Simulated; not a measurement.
The alloy (Sr,Ba)O on the rocksalt lattice, x the share of Ba, all cells relaxed with r2SCAN in a plane-wave code. No spin polarisation and no zero-point or thermal terms; whether a cell exists isn't addressed.

End members: SrO (x = 0) with 17.17 Å³ an atom and an HSE06 gap of 4.79 eV (Γ → X); BaO (x = 1) with 21.30 Å³ and 3.32 eV (X). An ordered cell: BaSrO2 (R-3m, 4 atoms, x = 0.500).

What volume does Vegard's law give at x = 0.500, and how far is the ordered cell from it?
Lengths go as V^(1/3): 2.5798 and 2.7720 Å at the ends, so (1 − x) × 2.5798 + x × 2.7720 = 2.6759 Å and V = 19.16 Å³ an atom. The relaxed cell has 19.16 Å³, 0.0 % from Vegard's value.

The HSE06 gap of that cell is 4.00 eV (F). What bowing does it imply?
The straight line gives (1 − x) × 4.79 + x × 3.32 = 4.055 eV, so b = (4.055 − 4.00)/(x(1 − x)) = +0.055/0.2500 = 0.22 eV. The ends have their edges at different points, so this b mixes valleys. It belongs to this ordering; a random alloy can bow more or less.

Spin-orbit coupling is left out.

The meshes of the hybrids are coarse, so their gaps aren't converged to the digits shown.

Time and hardware: 13 timed runs behind this (inputs of 2 to 4 atoms) took 0.32 s to 4.6 min of wall time each (median 6 s), on 2 to 4 threads of AMD EPYC 9R45 (Zen 5) or Arm Neoverse V1. The hosts were shared, and the program was a development build.
